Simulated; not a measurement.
# Kick test of a cell of Cd₄Te₃Se

The cell was found from a structure generator's guess, not taken from experiment.

Method: DFT PBE, scalar-relativistic, plane waves, PAW. Cutoff 420 eV; k points 6×6×6 on the computed 8-atom cell (Γ-centred); Gaussian smearing, width 0.02 eV; no spin polarisation.

The cell below (8 atoms, space group P-43m (No. 215)) is relaxed within its symmetry.

```
CELL_PARAMETERS angstrom
6.51514 0.00000 0.00000
0.00000 6.51514 0.00000
0.00000 0.00000 6.51514
ATOMIC_POSITIONS crystal
Cd 0.25871 0.74129 0.25871
Cd 0.25871 0.25871 0.74129
Cd 0.74129 0.74129 0.74129
Cd 0.74129 0.25871 0.25871
Te 0.50000 0.00000 0.00000
Te 0.00000 0.00000 0.50000
Te 0.00000 0.50000 0.00000
Se 0.50000 0.50000 0.50000
```

For the test it was strained at random (σ = 1.5 % a component), the atoms were moved at random (σ = 0.05 Å), and all was relaxed again on a coarse 2×2×2 mesh (in the run’s order of axes) with 0.10 eV smearing, with no symmetry imposed.

These runs have no spin–orbit coupling, which can matter for Te.

Question: Is the structure stable against such a distortion?

Answer: It returns, within 1 meV/atom of the unmoved cell on that mesh and with the same symmetry when read at 0.1 Å (R3 at 0.01 Å, so small strains and shifts remain). No instability shows in this cell; modes of other wave vectors, which need another repeat, aren't tested.

Wall time of the runs with 8 atoms in the input, where recorded: PBE single point, 0.82 s; PBE cell relaxation (2 runs), 6.1 to 11 s each. They ran on 4 threads of Intel Xeon 6975P-C (Granite Rapids). Launch command: `dft run input.yaml --threads 4 --pin off --max-ram 8192MiB --backend cpu --events-out ev --progress --plain --runs-dir out`. Each time covers all that its run computed. The hosts were shared, and the program was a development build.
